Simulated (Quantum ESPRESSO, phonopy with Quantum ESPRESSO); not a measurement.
# SiC (P6_3mc): a volume series of phonon spectra, part 8 of 10

Which modes of SiC drive its thermal expansion?

Quantum ESPRESSO 7.5; DFT PBE, scalar-relativistic, plane waves, GBRV ultrasoft pseudopotentials.

So far. Step 20 (Ground state at this cell, V/V0 1.03): The run ends at a pressure of -5.95 GPa. Step 21 (Born charges and dielectric tensor): The Born charges sum to zero within 0.0034 e; the rest is removed before use. Acoustic frequencies in this log differ from zero by the error of the sum rule, which ph.x does not impose.

## Step 23: Lattice dynamics at this volume, V/V0 1.03

This step: DFT PBE, scalar-relativistic, plane waves, GBRV ultrasoft pseudopotentials (phonopy with Quantum ESPRESSO 4.10.0 / 7.5).

The job ended after 9.4 min (8 threads of Arm Neoverse V2, shared host; 73 min of CPU time).

Phonopy, LO-TO term from ph.x's tensors. Phonon branches along the path, in cm⁻¹:

| point | branch 1 | branch 2 | branch 3 | branch 4 | branch 9 | branch 10 | branch 11 | branch 12 |
| --- | --- | --- | --- | --- | --- | --- | --- | --- |
| Γ | -1 | 0 | 1 | 257 | 726 | 754 | 790 | 916 |
| halfway | 176 | 206 | 314 | 326 | 730 | 742 | 778 | 880 |
| M | 258 | 333 | 357 | 423 | 726 | 737 | 796 | 808 |
| halfway | 324 | 346 | 394 | 423 | 741 | 744 | 786 | 793 |
| K | 377 | 377 | 408 | 466 | 758 | 763 | 769 | 769 |
| halfway | 226 | 234 | 346 | 356 | 727 | 745 | 777 | 865 |
| Γ | -2 | 0 | 2 | 257 | 726 | 754 | 790 | 916 |
| halfway | 108 | 108 | 202 | 242 | 748 | 748 | 817 | 896 |
| A | 193 | 193 | 193 | 193 | 734 | 734 | 863 | 863 |
| halfway | 262 | 262 | 302 | 302 | 733 | 733 | 834 | 834 |
| L | 318 | 318 | 319 | 319 | 739 | 739 | 784 | 784 |
| halfway | 294 | 294 | 394 | 394 | 734 | 734 | 771 | 771 |
| H | 288 | 288 | 459 | 459 | 744 | 744 | 751 | 751 |
| halfway | 292 | 292 | 309 | 309 | 732 | 732 | 824 | 824 |
| A | 193 | 193 | 193 | 193 | 734 | 734 | 863 | 863 |
| jump to L | 318 | 318 | 319 | 319 | 739 | 739 | 784 | 784 |
| halfway | 279 | 318 | 348 | 369 | 723 | 739 | 788 | 799 |
| M | 258 | 333 | 357 | 423 | 726 | 737 | 796 | 808 |
| jump to H | 288 | 288 | 459 | 460 | 744 | 744 | 751 | 751 |
| halfway | 326 | 326 | 428 | 468 | 754 | 758 | 760 | 760 |
| K | 377 | 377 | 408 | 466 | 758 | 763 | 769 | 769 |

No mode is imaginary beyond numerical noise along the path. The highest zone-centre mode (no LO–TO term) moved by -3.3 % for a volume change of +3.0 %.

The time given is that of the 4 pw.x runs on displaced cells behind this step.

## Step 24: Relaxing at fixed volume, V/V0 0.97

Each volume of the series is relaxed in shape and positions, since modes respond to internal strain as well.

This step: DFT PBE, scalar-relativistic, plane waves, GBRV ultrasoft pseudopotentials (Quantum ESPRESSO 7.5).

System of this step: SiC. It takes space group P6_3mc (No. 186, hexagonal). The conventional cell has a = 3.060 Å, b = 3.060 Å, c = 5.021 Å, α = 90.00°, β = 90.00°, γ = 120.00°. Nearest to Si lie 4 C at 1.87 to 1.89 Å. Nearest to C lie 4 Si at 1.87 to 1.89 Å. Farther neighbours are not listed.

File relax.in:

```
&CONTROL
  calculation   = 'vc-relax'
  prefix        = 'x'
  outdir        = './tmp'
  pseudo_dir    = './pseudo'
  tprnfor       = .true.
  tstress       = .true.
  forc_conv_thr = 2.0d-05
  etot_conv_thr = 1.0d-07
  nstep         = 40
/
&SYSTEM
  ibrav       = 0
  nat         = 4
  ntyp        = 2
  ecutwfc     = 45.0
  ecutrho     = 270.0
  occupations = 'fixed'
  nbnd        = 10
/
&ELECTRONS
  conv_thr         = 1.0d-11
  mixing_beta      = 0.7
  electron_maxstep = 100
/
&IONS
/
&CELL
  press_conv_thr = 0.1
  cell_dofree    = 'shape'
/
ATOMIC_SPECIES
 Si     28.0850  Si.upf
 C      12.0110  C.upf
CELL_PARAMETERS angstrom
     3.059576537    0.000000000    0.000000000
    -1.529788268    2.649671005    0.000000000
     0.000000000    0.000000000    5.021132252
ATOMIC_POSITIONS crystal
 Si     0.333333333   0.666666667   0.004583523
 Si     0.666666667   0.333333333   0.504583523
 C      0.333333333   0.666666667   0.380416477
 C      0.666666667   0.333333333   0.880416477
K_POINTS automatic
 12 12 6 0 0 0
```

Launch:

```
> OMP_NUM_THREADS=1 mpirun -n 8 pw.x -nk 8 -in relax.in > relax.out
```

The log of the run:

```text
[banner, memory and clock lines left out]
Program PWSCF v.7.5

     Message from routine setup:
     using ibrav=0 with symmetry is DISCOURAGED, use correct ibrav instead

     G-vector sticks info

     bravais-lattice index     =            0
     lattice parameter (alat)  =       5.7818  a.u.
     unit-cell volume          =     274.6955 (a.u.)^3
     number of atoms/cell      =            4
     number of atomic types    =            2
     number of electrons       =        16.00
[...]
atom    4 type  2   force =    -0.00000000   -0.00000000    0.00000063

     Total force =     0.000001     Total SCF correction =     0.000000

     Computing stress (Cartesian axis) and pressure

          total   stress  (Ry/bohr**3)                   (kbar)     P=       69.08
[...]
-0.00000000   0.00046979  -0.00000000           -0.00       69.11       -0.00
  -0.00000000  -0.00000000   0.00046924           -0.00       -0.00       69.03

     XML data file, charge density, pseudopotentials, collected wavefunctions
[key lines of the parts left out:]
!    total energy              =     -42.23208701 Ry
convergence has been achieved in  14 iterations
```

The job ended after 12 s (8 MPI ranks).

Little changed from the start: no atom moved by 0.005 Å and no cell edge by 0.1 %.

After the last step pw.x solved the final cell once more on a basis chosen for it, which moves the energy without moving the atoms.

## Step 25: Ground state at this cell, V/V0 0.97

A tight ground state at this cell gives the energy of this member; its pressure is the stress at this cutoff, which can carry an offset from the finite basis.

File scf.in:

```
&CONTROL
  calculation = 'scf'
  prefix      = 'x'
  outdir      = './tmp'
  pseudo_dir  = './pseudo'
  tprnfor     = .true.
  tstress     = .true.
/
&SYSTEM
  ibrav       = 0
  nat         = 4
  ntyp        = 2
  ecutwfc     = 45.0
  ecutrho     = 270.0
  occupations = 'fixed'
  nbnd        = 10
/
&ELECTRONS
  conv_thr         = 1.0d-12
  mixing_beta      = 0.7
  electron_maxstep = 100
/
ATOMIC_SPECIES
 Si     28.0850  Si.upf
 C      12.0110  C.upf
CELL_PARAMETERS angstrom
     3.059823956    0.000000000    0.000000000
    -1.529911978    2.649885278    0.000000000
     0.000000000    0.000000000    5.020320259
ATOMIC_POSITIONS crystal
 Si     0.333333333   0.666666667   0.004598632
 Si     0.666666667   0.333333333   0.504598632
 C      0.333333333   0.666666667   0.380401368
 C      0.666666667   0.333333333   0.880401368
K_POINTS automatic
 12 12 6 0 0 0
```

Launch:

```
> OMP_NUM_THREADS=1 mpirun -n 8 pw.x -nk 8 -in scf.in > scf.out
```

The log of the run:

```text
[banner, memory and clock lines left out]
Program PWSCF v.7.5

     Message from routine setup:
     using ibrav=0 with symmetry is DISCOURAGED, use correct ibrav instead

     G-vector sticks info

     bravais-lattice index     =            0
     lattice parameter (alat)  =       5.7822  a.u.
     unit-cell volume          =     274.6955 (a.u.)^3
     number of atoms/cell      =            4
     number of atomic types    =            2
     number of electrons       =        16.00
[...]
atom    4 type  2   force =     0.00000000    0.00000000    0.00000063

     Total force =     0.000001     Total SCF correction =     0.000000

     Computing stress (Cartesian axis) and pressure

          total   stress  (Ry/bohr**3)                   (kbar)     P=       69.08
   0.00046979  -0.00000000   0.00000000           69.11       -0.00        0.00
  -0.00000000   0.00046979   0.00000000           -0.00       69.11        0.00
   0.00000000   0.00000000   0.00046924            0.00        0.00       69.03

     XML data file, charge density, pseudopotentials, collected wavefunctions
[key lines of the parts left out:]
!    total energy              =     -42.23208700 Ry
convergence has been achieved in  13 iterations
```

Run time: 4.4 s. Hardware: 8 MPI ranks.

The run ends at a pressure of 6.91 GPa.

## Step 26: Born charges and dielectric tensor

In a polar crystal the Born charges and ε∞ give the long-range dipole term that a finite supercell misses. They are those of this k-mesh and were not tested on a denser one; where the gap is small they converge slowly, and the LO modes with them.

File ph.in:

```
phonons
&INPUTPH
  prefix = 'x'
  outdir = './tmp'
  fildyn = 'x.dyn'
  tr2_ph = 1.0d-18
  epsil  = .true.
/
0.000000000 0.000000000 0.000000000
```

scf.in is that of step 25.

Launch:

```
> OMP_NUM_THREADS=1 mpirun -n 8 ph.x -nk 8 -in ph.in > ph.out
```

The log of the run:

```text
[banner, memory and clock lines left out]
Program PHONON v.7.5

     ./tmp/x.save/

     IMPORTANT: XC functional enforced from input :
     Exchange-correlation= PBE
                           (   1   4   3   4   0   0   0)
     Any further DFT definition will be discarded
     Please, verify this is what you really want

     G-vector sticks info

     Reading collected, re-writing distributed wavefunctions in ./tmp/

     Number and degeneracy of irreps per q-point
       N         xq(1)         xq(2)         xq(3)   N irreps
[...]
**************************************************************************

     Mode symmetry, C_6v (6mm)  point group:

     freq (   1-   2) =         -5.4  [cm-1]   --> E_1             I+R
     freq (   3-   3) =          6.0  [cm-1]   --> A_1             I+R
     freq (   4-   5) =        256.0  [cm-1]   --> E_2             R
     freq (   6-   6) =        602.0  [cm-1]   --> B_1
     freq (   7-   8) =        775.0  [cm-1]   --> E_2             R
     freq (   9-   9) =        777.6  [cm-1]   --> A_1             I+R
     freq (  10-  11) =        807.0  [cm-1]   --> E_1             I+R
     freq (  12-  12) =        846.4  [cm-1]   --> B_1
```

Run time: 92 s. Hardware: 8 MPI ranks; 12 min of CPU time.

The Born charges sum to zero within 0.0035 e; the rest is removed before use. Acoustic frequencies in this log differ from zero by the error of the sum rule, which ph.x does not impose.

## Step 27: A displaced supercell

One atom (for the harmonic constants) or a pair of atoms (for the cubic ones) is moved by a few hundredths of an ångström; the forces on all atoms give a column of force constants. The threshold is tight because the forces are small.

System of this step: SiC. The cell holds 32 atoms: 16 Si and 16 C. Its edges and angles: a = 6.120 Å, b = 6.120 Å, c = 10.041 Å, α = 90.0°, β = 90.0°, γ = 120.0°. It derives from SiC, repeated 2×2×2.

File disp-00001.in:

```
&CONTROL
  calculation = 'scf'
  prefix      = 'x'
  outdir      = './tmp'
  pseudo_dir  = './pseudo'
  tprnfor     = .true.
  disk_io     = 'none'
/
&SYSTEM
  ibrav       = 0
  nat         = 32
  ntyp        = 2
  ecutwfc     = 45.0
  ecutrho     = 270.0
  occupations = 'fixed'
  nbnd        = 66
/
&ELECTRONS
  conv_thr         = 1.0d-11
  mixing_beta      = 0.7
  electron_maxstep = 100
/
ATOMIC_SPECIES
 Si     28.0850  Si.upf
 C      12.0110  C.upf
CELL_PARAMETERS angstrom
     6.119647913    0.000000000    0.000000000
    -3.059823956    5.299770555    0.000000000
     0.000000000    0.000000000   10.040640518
ATOMIC_POSITIONS crystal
 Si     0.168367550   0.333333333   0.004000200
 Si     0.666666667   0.333333333   0.002299316
 Si     0.166666667   0.833333333   0.002299316
 Si     0.666666667   0.833333333   0.002299316
 Si     0.166666667   0.333333333   0.502299316
 Si     0.666666667   0.333333333   0.502299316
 Si     0.166666667   0.833333333   0.502299316
 Si     0.666666667   0.833333333   0.502299316
 Si     0.333333333   0.166666667   0.252299316
 Si     0.833333333   0.166666667   0.252299316
 Si     0.333333333   0.666666667   0.252299316
 Si     0.833333333   0.666666667   0.252299316
 Si     0.333333333   0.166666667   0.752299316
 Si     0.833333333   0.166666667   0.752299316
 Si     0.333333333   0.666666667   0.752299316
 Si     0.833333333   0.666666667   0.752299316
 C      0.166666667   0.333333333   0.190200684
 C      0.666666667   0.333333333   0.190200684
 C      0.166666667   0.833333333   0.190200684
 C      0.666666667   0.833333333   0.190200684
 C      0.166666667   0.333333333   0.690200684
 C      0.666666667   0.333333333   0.690200684
 C      0.166666667   0.833333333   0.690200684
 C      0.666666667   0.833333333   0.690200684
 C      0.333333333   0.166666667   0.440200684
 C      0.833333333   0.166666667   0.440200684
 C      0.333333333   0.666666667   0.440200684
 C      0.833333333   0.666666667   0.440200684
 C      0.333333333   0.166666667   0.940200684
 C      0.833333333   0.166666667   0.940200684
 C      0.333333333   0.666666667   0.940200684
 C      0.833333333   0.666666667   0.940200684
K_POINTS automatic
 4 4 2 0 0 0
```

Launch:

```
> OMP_NUM_THREADS=1 mpirun -n 2 pw.x -nk 2 -in disp-00001.in > disp-00001.out
```

The log of the run:

```text
[banner, memory and clock lines left out]
Program PWSCF v.7.5

     G-vector sticks info

     bravais-lattice index     =            0
     lattice parameter (alat)  =      11.5645  a.u.
     unit-cell volume          =    2197.5640 (a.u.)^3
     number of atoms/cell      =           32
     number of atomic types    =            2
     number of electrons       =       128.00
     number of Kohn-Sham states=           66
     kinetic-energy cutoff     =      45.0000  Ry
[...]
atom    1 type  1   force =    -0.01060300    0.00010970   -0.01757683
     atom    2 type  1   force =     0.00222281   -0.00071609   -0.00120785
     atom    3 type  1   force =     0.00071489   -0.00087019   -0.00083020
[...]
atom   31 type  2   force =     0.00088059   -0.00204336    0.00263803
     atom   32 type  2   force =    -0.00009697    0.00000083    0.00035430

     Total force =     0.023792     Total SCF correction =     0.000005
     Message from routine punch:
     Nothing written, as per user request (disk_io='none')
[key lines of the parts left out:]
!    total energy              =    -337.85594009 Ry
convergence has been achieved in  17 iterations
```

It took 7.8 min on 2 MPI ranks.

## Step 28: Phonons, V/V0 0.97

This step: DFT PBE, scalar-relativistic, plane waves, GBRV ultrasoft pseudopotentials (phonopy with Quantum ESPRESSO 4.10.0 / 7.5).

The job ended after 7.8 min (8 threads).

Phonopy, LO-TO term from ph.x's tensors. The phonon branches at the labelled points (cm⁻¹):

| point | branch 1 | branch 2 | branch 3 | branch 4 | branch 9 | branch 10 | branch 11 | branch 12 |
| --- | --- | --- | --- | --- | --- | --- | --- | --- |
| Γ | -1 | 0 | 1 | 256 | 778 | 807 | 846 | 978 |
| halfway | 176 | 211 | 314 | 345 | 785 | 798 | 841 | 940 |
| M | 256 | 341 | 359 | 436 | 786 | 796 | 856 | 867 |
| halfway | 328 | 354 | 400 | 436 | 805 | 805 | 847 | 854 |
| K | 386 | 386 | 412 | 480 | 825 | 828 | 830 | 830 |
| halfway | 230 | 240 | 353 | 374 | 786 | 802 | 841 | 924 |
| Γ | -2 | 0 | 2 | 256 | 778 | 807 | 846 | 978 |
| halfway | 108 | 108 | 216 | 241 | 802 | 802 | 874 | 956 |
| A | 193 | 193 | 193 | 193 | 790 | 790 | 922 | 922 |
| halfway | 264 | 264 | 310 | 310 | 792 | 792 | 892 | 892 |
| L | 320 | 320 | 321 | 321 | 797 | 797 | 842 | 842 |
| halfway | 295 | 295 | 402 | 402 | 795 | 795 | 831 | 831 |
| H | 288 | 288 | 470 | 470 | 801 | 801 | 816 | 816 |
| halfway | 298 | 298 | 315 | 315 | 792 | 792 | 881 | 881 |
| A | 193 | 193 | 193 | 193 | 790 | 790 | 922 | 922 |
| jump to L | 320 | 320 | 321 | 321 | 797 | 797 | 842 | 842 |
| halfway | 279 | 321 | 350 | 379 | 784 | 797 | 848 | 858 |
| M | 256 | 341 | 359 | 436 | 786 | 796 | 856 | 867 |
| jump to H | 288 | 288 | 470 | 471 | 801 | 801 | 816 | 816 |
| halfway | 330 | 330 | 435 | 482 | 820 | 820 | 820 | 823 |
| K | 386 | 386 | 412 | 480 | 825 | 828 | 830 | 830 |

No mode is imaginary beyond numerical noise along the path. The highest zone-centre mode (no LO–TO term) moved by +3.6 % for a volume change of -3.0 %.

The time given is that of the 4 pw.x runs on displaced cells behind this step.

## Step 29: Relaxing at fixed volume, V/V0 1.045

Each volume of the series is relaxed in shape and positions, since modes respond to internal strain as well.

This step: DFT PBE, scalar-relativistic, plane waves, GBRV ultrasoft pseudopotentials (Quantum ESPRESSO 7.5).

System of this step: SiC. It takes space group P6_3mc (No. 186, hexagonal). Conventional cell: a = 3.136 Å, b = 3.136 Å, c = 5.147 Å, α = 90.00°, β = 90.00°, γ = 120.00°. Nearest to Si lie 4 C at 1.92 to 1.93 Å. Nearest to C lie 4 Si at 1.92 to 1.93 Å. Farther neighbours are not listed.

Edit relax.in of step 24 so:

```diff
@@ -35,5 +35,5 @@
 CELL_PARAMETERS angstrom
-     3.059576537    0.000000000    0.000000000
-    -1.529788268    2.649671005    0.000000000
-     0.000000000    0.000000000    5.021132252
+     3.136482296    0.000000000    0.000000000
+    -1.568241148    2.716273347    0.000000000
+     0.000000000    0.000000000    5.147343831
 ATOMIC_POSITIONS crystal
```

Launch:

```
> OMP_NUM_THREADS=1 mpirun -n 8 pw.x -nk 8 -in relax.in > relax.out
```

The log of the run:

```text
[banner, memory and clock lines left out]
Program PWSCF v.7.5

     Message from routine setup:
     using ibrav=0 with symmetry is DISCOURAGED, use correct ibrav instead

     G-vector sticks info

     bravais-lattice index     =            0
     lattice parameter (alat)  =       5.9271  a.u.
     unit-cell volume          =     295.9348 (a.u.)^3
     number of atoms/cell      =            4
     number of atomic types    =            2
     number of electrons       =        16.00
[...]
atom    4 type  2   force =    -0.00000000    0.00000000    0.00000285

     Total force =     0.000006     Total SCF correction =     0.000000

     Computing stress (Cartesian axis) and pressure

          total   stress  (Ry/bohr**3)                   (kbar)     P=      -86.07
[...]
0.00000000  -0.00058509   0.00000000            0.00      -86.07        0.00
  -0.00000000  -0.00000000  -0.00058503           -0.00       -0.00      -86.06

     XML data file, charge density, pseudopotentials, collected wavefunctions
[key lines of the parts left out:]
!    total energy              =     -42.23031839 Ry
convergence has been achieved in  16 iterations
```

Wall time 13 s (8 MPI ranks).

After the last step pw.x solved the final cell once more on a basis chosen for it, which moves the energy without moving the atoms.

## Step 30: Ground state at this cell, V/V0 1.045

A tight ground state at this cell gives the energy of this member; its pressure is the stress at this cutoff, which can carry an offset from the finite basis.

File scf.in:

```
&CONTROL
  calculation = 'scf'
  prefix      = 'x'
  outdir      = './tmp'
  pseudo_dir  = './pseudo'
  tprnfor     = .true.
  tstress     = .true.
/
&SYSTEM
  ibrav       = 0
  nat         = 4
  ntyp        = 2
  ecutwfc     = 45.0
  ecutrho     = 270.0
  occupations = 'fixed'
  nbnd        = 10
/
&ELECTRONS
  conv_thr         = 1.0d-12
  mixing_beta      = 0.7
  electron_maxstep = 100
/
ATOMIC_SPECIES
 Si     28.0850  Si.upf
 C      12.0110  C.upf
CELL_PARAMETERS angstrom
     3.136095218    0.000000000    0.000000000
    -1.568047609    2.715938127    0.000000000
     0.000000000    0.000000000    5.148614550
ATOMIC_POSITIONS crystal
 Si     0.333333333   0.666666667   0.004548247
 Si     0.666666667   0.333333333   0.504548247
 C      0.333333333   0.666666667   0.380451753
 C      0.666666667   0.333333333   0.880451753
K_POINTS automatic
 12 12 6 0 0 0
```

Launch:

```
> OMP_NUM_THREADS=1 mpirun -n 8 pw.x -nk 8 -in scf.in > scf.out
```

The log of the run:

```text
[banner, memory and clock lines left out]
Program PWSCF v.7.5

     Message from routine setup:
     using ibrav=0 with symmetry is DISCOURAGED, use correct ibrav instead

     G-vector sticks info

     bravais-lattice index     =            0
     lattice parameter (alat)  =       5.9264  a.u.
     unit-cell volume          =     295.9348 (a.u.)^3
     number of atoms/cell      =            4
     number of atomic types    =            2
     number of electrons       =        16.00
[...]
atom    4 type  2   force =    -0.00000000   -0.00000000    0.00000284

     Total force =     0.000006     Total SCF correction =     0.000000

     Computing stress (Cartesian axis) and pressure

          total   stress  (Ry/bohr**3)                   (kbar)     P=      -86.07
  -0.00058509  -0.00000000   0.00000000          -86.07       -0.00        0.00
   0.00000000  -0.00058509   0.00000000            0.00      -86.07        0.00
   0.00000000   0.00000000  -0.00058503            0.00        0.00      -86.06

     XML data file, charge density, pseudopotentials, collected wavefunctions
[key lines of the parts left out:]
!    total energy              =     -42.23031839 Ry
convergence has been achieved in  13 iterations
```

It took 4.8 s on 8 MPI ranks; 37 s of CPU time.

The run ends at a pressure of -8.61 GPa.

[end of part 8 of 10]

[Logs are printed without paths, hosts, clocks, repeated set-up lines and the standing remarks that a program may print on its own settings, such as how far it seeks lower states.]

[Hosts, paths, dates, database ids (printed as entryN), source tags and the programs' standing remarks are cut or masked in the printed files.]

[A step with changed settings may run another functional than the one named; its input shows which.]

[Of the runs on displaced cells, only some may be shown.]
